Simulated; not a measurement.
Free-standing sheet of Zr$_{2}$CO$_{2}$ (a trial structure of the M2XT2 fcc type), relaxed with PBE+D3(BJ):

```yaml
crystal:
  lattice:
    - [3.29123, 0.00000, 0.00000]
    - [-1.64561, 2.85029, 0.00000]
    - [0.00000, 0.00000, 34.00000]
  periodic: [true, true, false]
  atoms:
    - { symbol: Zr, position: [0.33333, 0.66667, 0.54101] }
    - { symbol: Zr, position: [0.66667, 0.33333, 0.45899] }
    - { symbol: C, position: [0.00000, 0.00000, 0.50000] }
    - { symbol: O, position: [0.66667, 0.33333, 0.56820] }
    - { symbol: O, position: [0.33333, 0.66667, 0.43180] }
```

Level of theory: DFT PBE+D3(BJ), scalar-relativistic, plane waves, PAW. Cutoff 420 eV; k points 9×9×1 on the computed 5-atom cell (Γ-centred); Gaussian smearing, width 0.02 eV; no spin polarisation. The sheet is isolated along c (Coulomb cut-off).

| Quantity | Value |
| --- | --- |
| Band gap on the sampled k points | 0.95 eV |
| Least direct gap | 1.87 eV |
| Ionisation potential from the Kohn-Sham band edge | 5.38 eV |
| Electron affinity from the Kohn-Sham band edge | 4.43 eV |

(1) What does r2SCAN give at the same atoms (9×9×1 mesh, 500 eV)?

Results:

(1) Band gap on the sampled k points 1.22 eV; least direct gap 2.19 eV; ionisation potential from the Kohn-Sham band edge 5.59 eV; electron affinity from the Kohn-Sham band edge 4.37 eV.

Wall times with 5 atoms in the input: r2SCAN single point, 27 s; PBE+D3(BJ) single point, 65 s. They ran on one thread (processor not recorded). Launch command: `dft run input.yaml --threads 1 --pin off --max-ram 3072MiB --backend cpu --events-out ev --progress --plain --runs-dir out`. Each time covers all that its run computed. The program was a development build.
